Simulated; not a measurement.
An input:

```yaml
crystal:
  lattice:
    - [5.5836131118, 0.0, 0.0]
    - [-2.7918065559, 4.8355507997, 0.0]
    - [0.0, 0.0, 9.1925196619]
  atoms:
    - { symbol: Cs, position: [0.3333333333, 0.6666666667, 0.25] }
    - { symbol: Cs, position: [0.6666666667, 0.3333333333, 0.75] }
hamiltonian:
  xc: r2scan
  pseudopotentials:
    kind: paw
    paw:
      Cs: "pseudopotentials/Cs.paw"
basis:
  ecutwfc: 500
  fft_grid_basis: typed
kpoints:
  mp_grid: { grid: [4, 4, 2], shift: [0, 0, 0] }
magnetization:
  spin_polarized: false
scf:
  occupations: { method: fermi_dirac, width: 0.1 }
```

and its output:

```
Engine: dft, aarch64-unknown-linux-gnu
Pseudopotentials: kind: paw
Pseudopotential: Cs, paw, valence charge 9, recommended cutoff 500 eV (meta_gga) 
Functional definition: r2SCAN
  parameter k0 = 0.174
  parameter k1 = 0.065
  parameter a1 = 4.9479
  exchange = r2scan_x(k0 = k0, k1 = k1, a1 = a1)
  correlation = r2scan_c
Crystal: 2 atoms, lattice volume = 248.197 Å³
Basis set: ecut = 500 eV, 6315 PW (Γ), exchange–correlation on 180×180×288 points (64 copies of the dense FFT grid, shifted against one another)
Bands: 13, of which v1, the nominal top of the filled ones, is band 9 counted from 1 (8 counted from 0)
Symmetry: 24 space group operations
Space group: P63/mmc (ITA 194), of the structure as read, at distance tolerance 6.3e-5 Å
k-points: 8 of 32
Non-local potential: Cs, projectors of the file, l = 0: 3, l = 1: 2, l = 2: 2, l = 3: 2
PAW form: soft (Blöchl's): semilocal exchange-correlation on the pseudo side does not see the compensation charge
PAW frozen core: Cs, regenerated for the run's functional (the file was generated under x = pbe(κ = 0.804, μ = 0.2195149727645171), c = pbe(β = 0.06672455060314922))
PAW one-centre angular grid: Cs, 302 points (default); XC on 160 Gauss nodes
Initial density: superposition of atomic densities (neutral atoms: chi_scale 0, normalization atom), corrected by the library's trained network
Initial wavefunctions: pseudopotential atomic-orbital guess
Functional: x = r2scan, c = r2scan; τ floored in thin density (d = 2e-4 eV/Å³)
SCF iter   1: F=—  HF=-11371.872173 eV  |F-HF|=—  |Δ(HF+E_count)|=         —  Δρ=2.13e-3  dr2=1.33e-2  dr2_τ=3.27e-4  ethr=1.77e-3  ⟨swp⟩=7.1  Hψ=717  notcnv=0
SCF iter   2: F=—  HF=-11371.876660 eV  |F-HF|=—  |Δ(HF+E_count)|=   4.49e-3  Δρ=1.12e-3  dr2=4.73e-3  dr2_τ=1.85e-4  ethr=7.36e-5  ⟨swp⟩=2.0  Hψ=271  notcnv=0
SCF iter   3: F=—  HF=-11371.878010 eV  |F-HF|=—  |Δ(HF+E_count)|=   1.35e-3  Δρ=2.89e-4  dr2=7.53e-4  dr2_τ=1.61e-5  ethr=2.63e-5  ⟨swp⟩=2.1  Hψ=187  notcnv=0
SCF iter   4: F=—  HF=-11371.878572 eV  |F-HF|=—  |Δ(HF+E_count)|=   5.62e-4  Δρ=1.36e-4  dr2=1.93e-4  dr2_τ=1.93e-6  ethr=4.18e-6  ⟨swp⟩=2.0  Hψ=179  notcnv=0
SCF iter   5: F=—  HF=-11371.878528 eV  |F-HF|=—  |Δ(HF+E_count)|=   4.43e-5  Δρ=4.18e-5  dr2=9.55e-6  dr2_τ=3.02e-7  ethr=1.07e-6  ⟨swp⟩=2.0  Hψ=165  notcnv=0
SCF iter   6: F=—  HF=-11371.878571 eV  |F-HF|=—  |Δ(HF+E_count)|=   4.37e-5  Δρ=2.85e-5  dr2=9.92e-6  dr2_τ=9.49e-9  ethr=5.31e-8  ⟨swp⟩=2.0  Hψ=184  notcnv=0
SCF iter   7: F=—  HF=-11371.878569 eV  |F-HF|=—  |Δ(HF+E_count)|=   2.58e-6  Δρ=4.99e-6  dr2=2.76e-7  dr2_τ=3.10e-10  ethr=5.31e-8  ⟨swp⟩=2.0  Hψ=167  notcnv=0
SCF iter   8: F=-11371.878569 eV  HF=-11371.878569 eV  |F-HF|=4.15e-9  |Δ(HF+E_count)|=   1.83e-7  Δρ=2.14e-6  dr2=5.30e-8  dr2_τ=4.54e-11  ethr=5.56e-10  ⟨swp⟩=2.8  Hψ=223  notcnv=0
SCF 1 converged in 8 iterations: F = -11371.878569 eV  dr2 = 5.30e-8
SCF converged after 8 iterations
Free energy (F): -11371.878569 eV
Harris-Foulkes:  -11371.878569 eV  (|F-HF|=4.15e-9)
Internal energy: -11371.792051 eV  (E = F + TS)
E sigma→0 (E₀):  -11371.835310 eV
Entropy (-TS):   -0.086518 eV (-43.259 meV/atom)
Fermi energy:    2.055005 eV
--- Per-component energies (eV) ---
  E_band       = -199.525112
  E_kinetic    = 281.517590
  E_local      = -814.139378  (includes V_loc(G=0)·N_el)
  E_nonlocal   = 58.525454
  E_hartree    = 285.817577
  E_xc         = -321.648227
  E_vxc        = -271.103587  (∫ρ·V_xc dr)
  E_paw        = -10186.605638  (= ΣΔE_a)
  E_vpaw       = -39.584984  (= ΣTr[D̂ρ^β])
  E_aug_tail   = -0.000000  (compensation charges beyond the density's cutoff)
  E_vtau       = 13.623936  (kinetic-family band-sum trace: ∫τ·v_τ [+ j·A + Jᵃ·Aᵃ] dr)
  E_ewald      = -675.359186
  E_core_change = 0.099758  (= ΣΔE_core)
  E_smearing   = -0.086518  (= −TS)
  E_closure    = 0.000000  (closes the sum)
  Σ components = -11371.878569   (vs F -11371.878569, Δ=0.00e0)
```

Command:

```sh
dft run input.yaml --threads 4 --pin off --max-ram 8192MiB --backend cpu --events-out ev --progress --plain --runs-dir out
```

On 4 threads of Arm Neoverse V2 (shared host) this took about 1.8 s of wall time and 6.2 s of CPU time, with 0.91 GiB at the peak.
